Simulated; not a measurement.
# Calculated ¹⁷O NMR of the central transition for BeH₂O₂

Cell: a structure deposited in the COD whose atoms were relaxed with PBE, the cell held.

Space group P2_12_12_1 (No. 19); a = 4.5300, b = 4.6210, c = 7.0480 Å.

```csv
site,Wyckoff,site symmetry,x,y,z
Be,4a,1,0.0424,0.6926,0.6260
H5,4a,1,0.2768,0.0911,0.5789
H9,4a,1,0.3537,0.4117,0.7850
O13,4a,1,0.1720,0.1135,0.0560
O17,4a,1,0.1566,0.3943,0.7260
```

One atom of each set is listed.

Method: Kohn–Sham DFT, r2SCAN, plane waves and PAW, scalar-relativistic, 500 eV cutoff, Γ-centred 5×5×3 k-points, Fermi–Dirac smearing 0.02 eV.

¹⁷O has I = 5/2 and Q = -25.58 mb (Pyykkö 2018); at 9.4 T its Larmor frequency is ν₀ = 54.3 MHz. Only the quadrupole interaction is simulated: positions count from each site's isotropic chemical shift, and J coupling is left out, as are shift anisotropy and dipolar coupling, which fast spinning averages.

Question: What does the ¹⁷O spectrum (fast magic-angle spinning) show for each site?

Answer: 

```json
{"site": "O13", "first shell": "1 H at 0.99 Å, 2 Be at 1.65 Å; also 1 H at 1.83 Å", "C_Q (MHz)": "-6.43", "η": "0.49", "P_Q (MHz)": "6.68", "δ_QIS (ppm)": "-91.0", "breadth (kHz)": "11.5"}
{"site": "O17", "first shell": "1 H at 0.99 Å, 2 Be at 1.63–1.66 Å; also 1 H at 1.83 Å", "C_Q (MHz)": "-6.40", "η": "0.46", "P_Q (MHz)": "6.62", "δ_QIS (ppm)": "-89.2", "breadth (kHz)": "11.2"}
```

δ_QIS = −(ν_Q²/30ν₀²)[I(I+1) − 3/4](1 + η²/3) × 10⁶ ppm with ν_Q = 3|C_Q|/[2I(2I−1)]; it falls as 1/B₀² in ppm, and the breadth as 1/B₀ in kHz.

At O13 and O17 V_zz points along its shortest bond, to H (within 4°) in each case.

The largest force is 0.4 eV/Å, so the atoms aren't at the calculated equilibrium and relaxing them would move these values. The entry's hydrogen positions were far off; the other atoms hardly move on relaxation.

Run time: the run behind this (20 atoms in its input) took 22 s of wall time on one thread of Intel Xeon Platinum 8488C (Sapphire Rapids). Launch command: `dft run input.yaml --threads 1 --pin off --max-ram 2560MiB --backend cpu --events-out ev --progress --plain --runs-dir out`. The host was shared, so the time is rough. The program was a development build.
